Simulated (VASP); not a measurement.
# MgS, self-consistent run: which settings are enough?

MgS, I4mm (no. 107), 2 atoms in the cell. R2SCAN; PAW potentials S, Mg (PBE set). VASP 6.6.1. The cell is changed on purpose: last atom moved by 0.05 Å along z, cell strained by +1.0% along z.

Wanted: energy within 2 meV/atom; forces within 0.01 eV/Å.

What the run is for: forces.

Caution: the series after EDIFF ran at its loose choice, so their scatter is partly unfinished convergence.

POSCAR:
```
MgS
1.0
    0.0000000000      2.6016500000      2.6276665000
    2.6016500000      0.0000000000      2.6276665000
    2.6016500000      2.6016500000      0.0000000000
S Mg
1 1
Direct
    0.5000000000      0.5000000000      0.5000000000
    0.0096092900      0.0096092900     -0.0096092900
```

The series start from Plane-wave cutoff (eV): 340; k-point mesh: 7 × 7 × 7; Precision mode (PREC): Accurate; Electronic threshold (eV): 1e-6; Bands in all (NBANDS): 14; Aspherical gradient terms in the spheres (LASPH): yes; Electronic algorithm: ALGO=Normal; Use of symmetry (ISYM): defaults; Density mixing: defaults. Each series keeps the choices made before it, and each single choice may use up half of a tolerance.

## Plane-wave cutoff (eV)

| Plane-wave cutoff (eV) | Energy less reference (meV/atom) | Forces, largest deviation (eV/Å) | SCF iterations |
|---|---|---|---|
| 210 | -0.5 | 0.003 | 22 |
| 260 | 4.8 | 0.001 | 21 |
| 300 | 2.1 | 0.002 | 20 |
| 340 | 1.2 | 0.001 | 24 |
| 390 | 1.0 | 0.001 | 26 |
| 460 | 0.8 | 0.001 | 18 |
| 550 | 0.4 | 0.000 | 17 |
| 690 (reference) | 0.0 | 0.000 | 17 |

Chosen: 460, the loosest value from which every tighter one stays within half of the tolerance.

## k-point mesh

| k-point mesh | Energy less reference (meV/atom) | Forces, largest deviation (eV/Å) | SCF iterations |
|---|---|---|---|
| 3 × 3 × 3 | 101.0 | 0.008 | 14 |
| 4 × 4 × 4 | 19.6 | 0.002 | 21 |
| 5 × 5 × 5 | 4.3 | 0.001 | 15 |
| 6 × 6 × 6 | 1.0 | 0.000 | 21 |
| 7 × 7 × 7 | 0.3 | 0.000 | 18 |
| 9 × 9 × 9 | 0.0 | 0.000 | 21 |
| 11 × 11 × 11 | 0.0 | 0.000 | 21 |
| 14 × 14 × 14 (reference) | 0.0 | 0.000 | 21 |

Chosen: 7 × 7 × 7.

## Precision mode (PREC)

| Precision mode (PREC) | Energy less reference (meV/atom) | Forces, largest deviation (eV/Å) | SCF iterations |
|---|---|---|---|
| SingleN | -0.8 | 0.029 | 18 |
| Normal | 0.0 | 0.000 | 18 |
| Accurate (reference) | 0.0 | 0.000 | 18 |

Chosen: Normal.

## Electronic threshold (eV)

| Electronic threshold (eV) | Energy less reference (meV/atom) | Forces, largest deviation (eV/Å) | SCF iterations | Time (s) |
|---|---|---|---|---|
| 0.001 | 0.0 | 0.000 | 13 | 35 |
| 0.0001 | 0.0 | 0.000 | 14 | 43 |
| 1e-5 | 0.0 | 0.000 | 14 | 41 |
| 1e-6 | 0.0 | 0.000 | 18 | 42 |
| 1e-7 (reference) | 0.0 | 0.000 | 23 | 67 |

Chosen: 0.001.

## Bands in all (NBANDS)

| Bands in all (NBANDS) | Energy less reference (meV/atom) | Forces, largest deviation (eV/Å) | SCF iterations | Time (s) |
|---|---|---|---|---|
| 5 | 0.2 | 0.001 | 12 | 16 |
| 6 | 0.0 | 0.000 | 14 | 20 |
| 8 | 0.0 | 0.000 | 14 | 24 |
| 10 | 0.0 | 0.000 | 13 | 27 |
| 14 | 0.0 | 0.000 | 13 | 35 |
| 24 (reference) | 0.0 | 0.000 | 13 | 54 |

Chosen: 5.

## Aspherical gradient terms in the spheres (LASPH)

| Aspherical gradient terms in the spheres (LASPH) | Energy less reference (meV/atom) | Forces, largest deviation (eV/Å) | SCF iterations | Time (s) |
|---|---|---|---|---|
| yes | 0.0 | 0.000 | 12 | 16 |
| no | 0.0 | 0.001 | 12 | 10 |

Chosen: no, the fastest of those that stay within half of the tolerance.

## Electronic algorithm

| Electronic algorithm | Energy less reference (meV/atom) | Forces, largest deviation (eV/Å) | SCF iterations | Time (s) |
|---|---|---|---|---|
| ALGO=Normal | 0.0 | 0.000 | 12 | 10 |
| ALGO=Fast | -1.7 | 0.005 | 11 | 11 |
| ALGO=VeryFast | -0.3 | 0.001 | 20 | 31 |
| ALGO=All ISEARCH=1 | -0.2 | 0.001 | 10 | 11 |
| ALGO=All ISEARCH=0 | -0.2 | 0.001 | 10 | 14 |
| ALGO=Damped TIME=0.4 | 0.0 | 0.001 | 14 | 12 |
| ALGO=Damped TIME=0.1 | 0.2 | 0.004 | 23 | 19 |

Chosen: ALGO=Normal; no other choice that stays within half of the tolerance saves 30 % of the time.

All of these runs have EDIFF = 0.001, as chosen above, so part of the differences may be unfinished self-consistency or another electronic state.

## Use of symmetry (ISYM)

| Use of symmetry (ISYM) | Energy less reference (meV/atom) | Forces, largest deviation (eV/Å) | SCF iterations |
|---|---|---|---|
| defaults | 0.0 | 0.000 | 12 |
| ISYM=1 | 0.0 | 0.000 | 12 |
| ISYM=0 | -0.1 | 0.000 | 12 |
| ISYM=-1 | -0.1 | 0.000 | 12 |

Chosen: defaults.

## Density mixing

| Density mixing | Energy less reference (meV/atom) | Forces, largest deviation (eV/Å) | SCF iterations |
|---|---|---|---|
| defaults | 0.0 | 0.000 | 12 |
| INIMIX=0 | 0.0 | 0.001 | 13 |
| AMIN=0.01 | 0.0 | 0.000 | 12 |
| AMIX=0.2 | -0.3 | 0.001 | 12 |
| AMIX=0.1 | 0.7 | 0.003 | 13 |
| MIXPRE=2 | -0.5 | 0.001 | 12 |
| AMIX=0.4 AMIN=0.6 IMIX=2 | -0.9 | 0.004 | 13 |

Chosen: defaults.

## All choices together

| Input | Energy less reference (meV/atom) | Forces, largest deviation (eV/Å) | Time (s) |
|---|---|---|---|
| the program's defaults (naive) | 8.3 | 0.001 | 3.8 |
| chosen settings | 1.3 | 0.002 | 10 |
| reference settings throughout | 0.0 | 0.000 | 1010 |

The tolerance is met.

Values of the reference run: Forces: 0, 0, 0.1163, 0, 0, -0.1163 eV/Å.

## The input

INCAR:
```
  METAGGA = R2SCAN
  ISMEAR = 0
  SIGMA = 0.03
  LWAVE = False
  LCHARG = False
  ISIF = 2
  PREC = Normal
  LASPH = False
  LREAL = False
  ALGO = Normal
  EDIFF = 0.001
  NELM = 120
  GGA_COMPAT = False
  ENCUT = 460
  EFERMI = MIDGAP
  LMIXTAU = True
  NBANDS = 5
```

KPOINTS:
```
Automatic mesh
0
Gamma
  7 7 7
  0 0 0
```

Commands:
```
cat potpaw_PBE.64/S/POTCAR potpaw_PBE.64/Mg/POTCAR > POTCAR
mpirun -np 1 vasp_std > vasp.out
```

The chosen input took VASP 6.6.1 10 s on 1 core (Intel Xeon Platinum 8259CL @ 2.50GHz (Skylake/Cascade Lake)), a shared host.

## An input that fails: mixing far too strong

VASP's message: ERROR FEXCP: supplied Exchange-correletion table is too small, maximal index : 5298.

Changes against the starting input:
```
- NELM = 120
+ NELM = 99
+ IMIX = 1
+ AMIX = 2.5
+ BMIX = 0.0001
```
